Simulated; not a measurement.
Computed with DFT PBE, scalar-relativistic, plane waves, PAW. All cells share a 420 eV cutoff and Γ-centred k meshes spaced at most about 0.3 Å⁻¹ (about 0.25 or finer for metals, 2π included). No spin polarisation.

These are static total energies at zero pressure.

Question: Order these relaxed structures of Ba3Mo by energy, lowest first, with the energy over the lowest of them.
A.

```
Ba Mo
1.0
     7.03784    0.00000    0.00000
    -3.51892    6.09495    0.00000
     0.00000    0.00000    3.29941
Ba Mo
3 1
Direct
  0.50000 0.00000 0.00000
  0.00000 0.50000 0.00000
  0.50000 0.50000 0.00000
  0.00000 0.00000 0.00000
```

B.

```
Ba Mo
1.0
     5.32628    0.00000    0.00000
     0.00000    5.32628    0.00000
     0.00000    0.00000    5.32628
Ba Mo
3 1
Direct
  0.00000 0.50000 0.50000
  0.50000 0.00000 0.50000
  0.50000 0.50000 0.00000
  0.00000 0.00000 0.00000
```

C.

```
Ba Mo
1.0
     6.72550    0.00000    0.00000
     0.00000    6.72550    0.00000
     0.00000    0.00000    6.72550
Ba Mo
6 2
Direct
  0.00000 0.50000 0.25000
  0.00000 0.50000 0.75000
  0.25000 0.00000 0.50000
  0.75000 0.00000 0.50000
  0.50000 0.75000 0.00000
  0.50000 0.25000 0.00000
  0.00000 0.00000 0.00000
  0.50000 0.50000 0.50000
```

Answer: B (0 meV/atom), C (62 meV/atom), A (209 meV/atom). Forms: B Cu3Au (L1_2) type, Pm-3m; C A15 type, Pm-3n; A P6/mmm. Counting all near atoms (those within 1.25 times the shortest distance at each site; a plus sign parts nearer from farther groups): B has Ba 12, Mo 12; C has Ba 2+12, Mo 12; A has Ba 8, Mo 8. All come from invented guesses. The lowest form computed isn't among them: it has the BiF3 (D0_3) type, space group Fm-3m (No. 225), 36.6 Å³/atom and lies 17 meV/atom below the best shown. Even the lowest of the cells shown lies +1.06 eV/atom against the elements.

Cells relaxed within their symmetry can be saddle points. Some structure types and database cells were kept out of the candidates from the start, so a known form may be missing.
